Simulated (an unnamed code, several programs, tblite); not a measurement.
Energy against volume for LuScN2 as one 4-atom ordering (P4/mmm) on the rocksalt lattice, at fixed shape and fractional coordinates, computed by several methods (PBE and r2SCAN, where shown, with plane waves in the unnamed code); the cell shown is that of r2SCAN. With free coordinates or axes held, a curve is too stiff, and on another method's shape its minimum isn't the method's own volume. It is tetragonal, P4/mmm (No. 123); a = 3.273 Å, c = 4.619 Å in the conventional setting, 12.37 Å³ an atom. Sc has 6 N at 2.31 Å; N has 2 Sc at 2.31 Å and 4 Lu at 2.31 Å; Lu has 6 N at 2.31 Å; N has 2 Lu at 2.31 Å and 4 Sc at 2.31 Å. Spin-unpolarised throughout. Whether this structure exists isn't addressed. Energies count from each curve's lowest point; fits are third-order Birch-Murnaghan.

Space group P4/mmm (No. 123). a = 3.273 Å, b = 3.273 Å, c = 4.619 Å, α = 90.00°, β = 90.00°, γ = 90.00°
```json
{"atom": "Sc", "site": "1a", "symmetry": "4/mmm", "x": "0.0000", "y": "0.0000", "z": "0.0000"}
{"atom": "N", "site": "1b", "symmetry": "4/mmm", "x": "0.0000", "y": "0.0000", "z": "0.5000"}
{"atom": "Lu", "site": "1d", "symmetry": "4/mmm", "x": "0.5000", "y": "0.5000", "z": "0.5000"}
{"atom": "N", "site": "1c", "symmetry": "4/mmm", "x": "0.5000", "y": "0.5000", "z": "0.0000"}
```

GFN1-xTB (tblite), on the shape of the cell shown, as a cluster of 72 atoms at the zone centre:
```csv
V (Å³/atom),E (meV/atom)
10.883,128.10
11.625,70.43
12.367,36.79
13.109,15.45
13.851,0.00
```
The lowest point is an end point, so the minimum isn't bracketed.

Q: r2SCAN, on the shape of its own relaxed cell, gives

| V (Å³/atom) | E (meV/atom) |
| --- | --- |
| 11.625 | 30.01 |
| 11.996 | 7.26 |
| 12.367 | 0.00 |
| 12.738 | 6.35 |
| 13.109 | 24.50 |

What equilibrium volume and bulk modulus follow?

A: V₀ = 12.37 Å³ an atom and B₀ = 195 GPa.

light PBE (260 eV, its own mesh), on the shape of the cell shown:

| V (Å³/atom) | E (meV/atom) |
| --- | --- |
| 11.377 | 53.24 |
| 11.872 | 39.49 |
| 12.367 | 10.05 |
| 12.861 | 0.00 |
| 13.356 | 1.74 |
| 13.851 | 56.36 |

The points scatter about a smooth fit, as a low cutoff and a light mesh can make them, so no fit is quoted.

Q: PBE, on the shape of its own relaxed cell, gives
```
V (Å³/atom)  E (meV/atom)
     11.765         28.00
     12.140          6.51
     12.516          0.00
     12.891          6.23
     13.267         23.34
```
What equilibrium volume and bulk modulus follow?

A: V₀ = 12.51 Å³ an atom and B₀ = 181 GPa.

Wall times, where recorded: PBE single point in the unnamed code (11 runs, 4 atoms), 0.59 to 1.7 s each on 2 threads; r2SCAN single point in the unnamed code (5 runs, 4 atoms), 3.9 to 4.7 s each on 2 threads. They ran on Arm Neoverse V1. The times give a sense of scale, and aren't a controlled comparison. The hosts were shared, and the unnamed code was a development build.
